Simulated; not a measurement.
Zone-centre phonons of AlGaO$_{2}$: input and output

These are results of DFT PBE+D3(BJ), scalar-relativistic, plane waves, PAW, not measurements.

Launched with:
```bash
dft run input.yaml --threads 2 --pin off --max-ram 7168MiB --backend cpu --events-out ev --progress --plain --runs-dir out
```

Input (bare energies are in eV):
```yaml
crystal:
  lattice:
    - [3.1923061631, 0.0, 0.0]
    - [0.0, 3.1923061631, 0.0]
    - [0.0, 0.0, 4.4938914185]
  atoms:
    - { symbol: Al, position: [0.5, 0.5, 0.5] }
    - { symbol: Ga, position: [0.0, 0.0, 0.0] }
    - { symbol: O, position: [0.0, 0.0, 0.5] }
    - { symbol: O, position: [0.5, 0.5, 0.0] }
basis:
  ecutwfc: 420
kpoints:
  mp_grid: { grid: [14, 14, 10] }
hamiltonian:
  xc: pbe
  dispersion: d3bj
scf:
  occupations: { method: fermi_dirac, width: 0.15 }
output:
  eigenvalues: true
phonons:
  method: dfpt
  eigenvectors: true
```

The end of the output:
```
--- Phonons (Γ-DFPT): 8 representative perturbations + reference, on 384 of 1960 k-points (Σ response iterations 24) ---
  k mesh reduced under 8 symmetry operations, with k and −k counted as one. Each operation leaves every solved displacement unchanged or reverses it
  ASR residual: 1.434e-4 → 0.000e0 eV/Å²; symmetrization residual: 3.428e-6 eV/Å²
  pairwise dispersion correction: d3bj (s6 = 1.0, s8 = 0.7875, a1 = 0.4289, a2_bohr = 4.4407), with the weights of each atom's references fixed at the reference crystal's, and the forces and stress that the weights' published response gives ...
  ASR residual per site (eV/Å²): 1.43e-4 1.02e-5 7.35e-5 6.13e-5
  Γ frequencies (cm⁻¹): -356.95 -309.24 -309.24 -69.71 -69.71 -47.33 0.00 0.00 0.00 152.18 152.18 219.44
  non-analytic LO–TO correction: not included (Born effective charges unavailable; polar crystals: no LO–TO splitting at Γ)
```

The run took 2.2 min on 2 threads of Arm Neoverse V1, on a shared host, peak memory 1.3 GiB.

Its imaginary modes show that this cell, built by swapping an element in a database structure, isn't a minimum of the energy. In a metal, frequencies and elastic constants depend on the k mesh and the smearing, soft modes and shear constants most. Spin polarisation was left out, and a magnetic state may lie lower. A semilocal functional can close a gap that the real compound has.

Negative frequencies stand for imaginary ones: the cell is unstable against these modes.